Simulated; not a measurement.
The elements of this relaxed trial crystal are hidden behind letters.

```
lattice vectors (Å)
   4.5959    0.0000    0.0000
   0.0000    4.5959    0.0000
   0.0000    0.0000   13.0605
fractional positions
X 0.5000 0.5000 0.5000
Z 0.0000 0.0000 0.7410
Z 0.5000 0.5000 0.0000
Z 0.0000 0.0000 0.2590
Q 0.5000 0.0000 0.8705
Q 0.0000 0.5000 0.1295
Q 0.5000 0.0000 0.3890
Q 0.0000 0.5000 0.6110
```

Computed with DFT PBE, scalar-relativistic, plane waves, PAW. The final run on the 8-atom cell used 420 eV, a Γ-centred 6×6×2 mesh, 0.02 eV smearing and no spin polarisation.

```
Space group                              : P-4m2 (No. 115)
Conventional cell                        : a = 4.596 Å, c = 13.060 Å
Volume per atom                          : 34.48 Å³
Density                                  : 5.50 g/cm³
Energy over the elements                 : −0.456 eV/atom
Gap on the 6×6×2 mesh of the 8-atom cell : 0.64 eV
```

Energies are uncorrected and count from the elements' standard states at the same level.

Task: X is a d-block element of period 4, Z is a d-block element of period 5 and Q is a p-block element of period 5. Which elements are they?

Result: X = Zn, Z = Cd, Q = Te, so the formula is ZnCd3Te4. Density times volume gives a mean mass of 5.50 × 34.48/1.6605 = 114.2 u per atom, and this set has 114.1 u. Among the elements that the hints allow, noble gases aside, only these give it. Zn is surrounded by 4 Te at 2.72 Å; Cd on a site of symmetry 2mm is surrounded by 4 Te at 2.85–2.86 Å; Te on its first site has 4 Cd at 2.85 Å; 2 more sites not described.

Spin–orbit coupling, which can matter for Te, is left out. Kohn–Sham gaps at this level usually fall short of measured ones. The missing spin–orbit coupling can work the other way here. Symmetry constrained the relaxation, so the result can be a saddle point.

Wall times with 8 atoms in the input, where recorded: PBE single point, 28 s; PBE cell relaxation (2 runs), 3.2 to 5.2 min each. They ran on one thread of Intel Xeon at 2.5 GHz (Skylake/Cascade Lake). Launch command: `dft run input.yaml --threads 1 --pin off --max-ram 2560MiB --backend cpu --events-out ev --progress --plain --runs-dir out`. The times give a sense of scale, and aren't a controlled comparison. The hosts were shared, so the times are rough. The program was a development build.
